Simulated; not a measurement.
## Two states of MnN

```xyz
4
Lattice="4.1877 2.0938 2.0938 2.0938 4.1877 2.0938 2.0938 2.0938 4.1877" Properties=species:S:1:pos:R:3 pbc="T T T"
Mn    0.0000    0.0000    0.0000
Mn    4.1877    4.1877    4.1877
N     2.0938    2.0938    2.0938
N     6.2815    6.2815    6.2815
```

Level: PBE, with U_eff = 3.06 eV on Mn d (all-electron-ortho-atomic projectors); 420 eV; 7×7×7 Γ-centred mesh; fermi-dirac occupations (width 0.1 eV); the program, fixed geometry.

State A: Mn1 down, Mn2 down (collinear spin). State B: Mn1 up, Mn2 down (collinear spin).

Q: Compare the two self-consistent states.

A: State A is lower by 179.1 meV an atom at zero smearing; in free energy at this smearing B lies +170.9 meV an atom from A.

```tsv
state	free energy (meV/atom)	largest moment in a small sphere (μB)	net moment (μB/cell)	gap on mesh (eV)	pressure (GPa)	largest force (eV/Å)
A	0.0	3.56	7.87	metal	20.2	0.00
B	170.9	3.32	0.00	metal	12.7	0.00
```

Origin: a known structure type with other elements, at an estimated volume, so it need not be a known compound. Caveats: another magnetic order, which this cell may not hold, can open a gap; the k mesh is coarse if the cell is a metal; atoms or cell far from equilibrium.

Of two timed runs behind this (inputs of 4 atoms), the shorter needed 29 s of wall time and the longer 1.7 min, on one thread (processor not recorded). The program was a development build.
